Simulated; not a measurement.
# NbSbO4: the cost of one run

Program: an electronic-structure code. Level of theory: DFT PBE, plane waves, PAW, scalar-relativistic, no spin polarisation. These are calculated values, not measurements.

### Step 1. Starting point

The cell holds 12 atoms (Nb2O8Sb2): a = 5.072 Å, b = 5.759 Å, c = 4.698 Å, α = 91.24°, β = 91.69°, γ = 90.10°.

Coordinates:

```cif
data_structure
_symmetry_space_group_name_H-M 'P 1'
_symmetry_Int_Tables_number 1
_cell_length_a 5.0723
_cell_length_b 5.7592
_cell_length_c 4.6983
_cell_angle_alpha 91.241
_cell_angle_beta 91.688
_cell_angle_gamma 90.098
_cell_volume 137.16
loop_
_atom_site_label
_atom_site_type_symbol
_atom_site_fract_x
_atom_site_fract_y
_atom_site_fract_z
_atom_site_occupancy
Sb1 Sb 0.23192 0.35417 0.47465 1
Sb2 Sb 0.74160 0.68357 0.52955 1
Nb1 Nb 0.25658 0.86079 0.00089 1
Nb2 Nb 0.75096 0.17593 0.00835 1
O1 O 0.89582 0.40823 0.28606 1
O2 O 0.59888 0.35528 0.71371 1
O3 O 0.08180 0.61693 0.74884 1
O4 O 0.44244 0.63954 0.27624 1
O5 O 0.43178 0.08928 0.23827 1
O6 O 0.05202 0.11060 0.78833 1
O7 O 0.55550 0.88497 0.78146 1
O8 O 0.91855 0.89559 0.20518 1
```

### Step 2. The run

input.yaml reads:

```yaml
crystal:
  lattice:
    - [5.072237, -0.004507, -0.023792]
    - [-0.005056, 5.758889, -0.061672]
    - [-0.116391, -0.051582, 4.696617]
  atoms:
    - { symbol: Sb, position: [0.231923, 0.354167, 0.474651] }
    - { symbol: Sb, position: [0.741595, 0.683569, 0.529548] }
    - { symbol: Nb, position: [0.256578, 0.860789, 0.000886] }
    - { symbol: Nb, position: [0.750961, 0.175928, 0.008355] }
    - { symbol: O, position: [0.895824, 0.408227, 0.286057] }
    - { symbol: O, position: [0.59888, 0.355281, 0.713706] }
    - { symbol: O, position: [0.081796, 0.616927, 0.748845] }
    - { symbol: O, position: [0.442435, 0.639543, 0.276239] }
    - { symbol: O, position: [0.431783, 0.089282, 0.238271] }
    - { symbol: O, position: [0.05202, 0.110601, 0.788332] }
    - { symbol: O, position: [0.5555, 0.88497, 0.781461] }
    - { symbol: O, position: [0.918551, 0.895587, 0.205182] }
kpoints:
  mp_grid: { grid: [3, 3, 3] }
magnetization:
  spin_polarized: false
scf:
  occupations: { method: cold, width: 0.15 }
hamiltonian:
  pseudopotentials: { kind: paw }
  xc: pbe
basis:
  ecutwfc: 420
md:
  timestep: 1.0
  n_steps: 20
  ensemble: npt_langevin
  temperature: 300.0
  initial_velocities: maxwell_boltzmann
  seed: 580817
  pressure: 10.0
```

Launch:

```
$ dft run input.yaml --threads 2 --pin off --max-ram 2560MiB --backend cpu --events-out ev --progress --plain --runs-dir out
```

**Question.** How long does this run take on 2 threads of Arm Neoverse V1, shared host, and how much memory does it need?

About 3.3 min, with a peak of 0.56 GiB.
